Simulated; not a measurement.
Method: DFT PBE, scalar-relativistic, plane waves, PAW. All cells share a 420 eV cutoff and Γ-centred k meshes spaced about 0.3 Å⁻¹ or finer (0.25 for metals, 2π included). No spin polarisation.

All energies are static (0 K, no zero-point motion).

Two forms of YbCu2Te4 were relaxed alike.

A.

```
Yb Cu Te
1.0
     5.08495    0.00000    0.00000
    -2.54248    4.40370    0.00000
     0.00000    0.00000    8.96609
Yb Cu Te
1 2 4
Direct
  0.00000 0.00000 0.00000
  0.33333 0.66667 0.16658
  0.66667 0.33333 0.83342
  0.33333 0.66667 0.86624
  0.66667 0.33333 0.13376
  0.33333 0.66667 0.45614
  0.66667 0.33333 0.54386
```

B.

```
Yb Cu Te
1.0
     5.18768    0.00000    0.00000
     0.00000    5.18768    0.00000
     0.00000    0.00000    8.12959
Yb Cu Te
1 2 4
Direct
  0.00000 0.00000 0.00000
  0.00000 0.50000 0.50000
  0.50000 0.00000 0.50000
  0.72584 0.72584 0.28001
  0.27416 0.27416 0.28001
  0.27416 0.72584 0.71999
  0.72584 0.27416 0.71999
```

**Question.** Which is lower in energy, and by how much?

**Answer.** B is lower, by 11 meV/atom. A has space group P-3m1 (No. 164), 28.7 Å³/atom and no gap on its mesh; B has space group P-42m (No. 111), 31.3 Å³/atom and no gap. Counting Te atoms around Cu and Yb (those within 1.25 times the shortest such distance or 1.15 times the sum of covalent radii; a plus sign parts nearer from farther groups), A has Yb 6, Cu 2+3 and B has Yb 4, Cu 4. The lower one is the more open, so pressure narrows the difference. Both come from trial cells of a structure search, whose lowest cell (Cmmm, 30.9 Å³/atom) lies 101 meV/atom below the lower of the two.

For metals, differences of a few meV/atom aren't resolved. Spin–orbit coupling, which can matter for Te, is left out. In such compounds of Cu and Yb a zero gap at this level may well be an artefact, since no Hubbard U is applied. Trial moments fell under 0.15 μB along the way in P-3m1 and P-42m; another start might hold them. Cells relaxed within their symmetry can be saddle points. Some structure types and database cells were kept out of the candidates from the start, so a known form may be missing.

Wall-clock times with 7 atoms in the input, where recorded: PBE single point (2 runs), 28 to 29 s each; PBE cell relaxation (3 runs), 56 s to 2.9 min each. They ran on one thread of AMD EPYC 9R45 (Zen 5). Launch command: `dft run input.yaml --threads 1 --pin off --max-ram 2560MiB --backend cpu --events-out ev --progress --plain --runs-dir out`. Each time covers all that its run computed. The hosts were shared, so the times are rough. The program was a development build.
